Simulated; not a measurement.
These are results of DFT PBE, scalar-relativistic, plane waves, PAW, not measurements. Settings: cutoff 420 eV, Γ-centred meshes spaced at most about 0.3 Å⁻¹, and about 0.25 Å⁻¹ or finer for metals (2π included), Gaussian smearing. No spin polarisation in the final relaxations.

Temperature and zero-point effects are left out. All come from trial cells, and lower structures may exist.

**Question.** These unrelaxed guesses for Nb₂MoS₆ are each relaxed within their symmetry. Order them by the energy at which they end, lowest first.
A.

```xyz
9
Lattice="3.4915 0.0000 0.0000 -1.7457 3.0237 0.0000 0.0000 0.0000 18.1864" Properties=species:S:1:pos:R:3 pbc="T T T"
Nb    0.0000    0.0000    6.0621
Nb    0.0000    0.0000   12.1243
Mo    0.0000    0.0000    0.0000
S     0.0000    2.0158    1.5101
S     0.0000    2.0158    7.5722
S     0.0000    2.0158   13.6343
S     1.7457    1.0079    4.5521
S     1.7457    1.0079   10.6142
S     1.7457    1.0079   16.6763
```

B.

```xyz
9
Lattice="6.0474 0.0000 0.0000 -3.0237 5.2372 0.0000 0.0000 0.0000 6.0621" Properties=species:S:1:pos:R:3 pbc="T T T"
Nb    3.0237    1.7457    0.0000
Nb    0.0000    3.4915    0.0000
Mo    0.0000    0.0000    0.0000
S     2.0158    3.4915    1.5101
S     2.0158    0.0000    1.5101
S    -1.0079    1.7457    1.5101
S    -2.0158    3.4915    4.5521
S     4.0316    0.0000    4.5521
S     1.0079    1.7457    4.5521
```

**Answer.** B (ends in P-31m, 0 meV/atom), A (ends in P-3m1, 11 meV/atom).

The k mesh leaves some 4 meV/atom of noise in the energy of each metallic cell. No dispersion correction is applied, so the spacing and binding between layers, chains or molecules are poorly described (P-31m, P-3m1), and this can change margins and order among such cells. With atoms moved at random, P-3m1 came back. Other cells relaxed within their symmetry can be saddle points. Some structure types and database cells were kept out of the candidates from the start, so a known form may be missing.

Cost: two of the runs behind this (PBE cell relaxation; inputs of 9 atoms) took 3.5 min of wall time each, on one thread of AMD EPYC 7R43 (Zen 3). Launch command: `dft run input.yaml --threads 1 --pin off --max-ram 2560MiB --backend cpu --events-out ev --progress --plain --runs-dir out`. The hosts were shared, and the program was a development build.
